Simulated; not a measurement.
**What DFT gives for KVF$_{3}$**

```
CELL_PARAMETERS angstrom
4.07552 0.03787 0.10527
0.03787 4.16254 -0.06511
0.10527 -0.06511 3.96013
ATOMIC_POSITIONS crystal
V 0.53965 0.47598 0.50167
F 0.49151 0.52160 0.95356
F 0.98555 0.50564 0.49067
F 0.48787 0.00632 0.48304
K 0.04262 0.98433 0.00261
```

Single point with LDA, spin-orbit coupling. Cutoff 420 eV, PAW datasets, 5×4×5 (shifted by 0, 0.5, 0 steps) k mesh, fermi-dirac filling (width 0.1 eV).

Magnetic state (reached from a saved solution, and it need not be the lowest): V1 along (0.03, -0.02, 1.00).

Task: Metal or insulator?

Result: Counting bands on this mesh leaves a gap of 0.24 eV, but it is narrow, so a finer mesh and a narrower smearing would have to settle it.

Task: Is the cell too large or too small?

Result: The pressure is 4.5 GPa (compression positive), so with the atoms held at these fractions the cell would first expand; the forces are large, so a full relaxation may end otherwise. The principal stresses -3.1, 5.7, 10.9 GPa differ, so its shape would change too.

Task: Where is the largest force?

Result: The largest is on V1: 4.67 eV/Å, components (-2.98, 0.67, -3.52). It makes 133° with the line to a nearest neighbour, F2 at 1.79 Å.

Task: What is the formation energy?

Result: -2.59 eV an atom against the elements' usual phases (free molecules for gases, crystals otherwise, with no correction for O₂ or N₂), so it is bound against them; other compounds may still compete. Relaxing would lower it.

Task: How large are the moments?

Result: V1 2.35 μB of spin moment in small spheres round the atoms, which read low; net size 3.00 μB a cell.

Origin: a strained cell with displaced atoms, so it need not be a known compound. Caveats: semilocal functionals often miss the gap of such magnets; the k mesh is coarse if the cell is a metal; atoms or cell far from equilibrium; the gap is not wide against the smearing; the SCF threshold is loose for a stress.

Timing: the run behind this (5 atoms in its input) took 78 s of wall time on 2 threads (processor not recorded). The program was a development build.
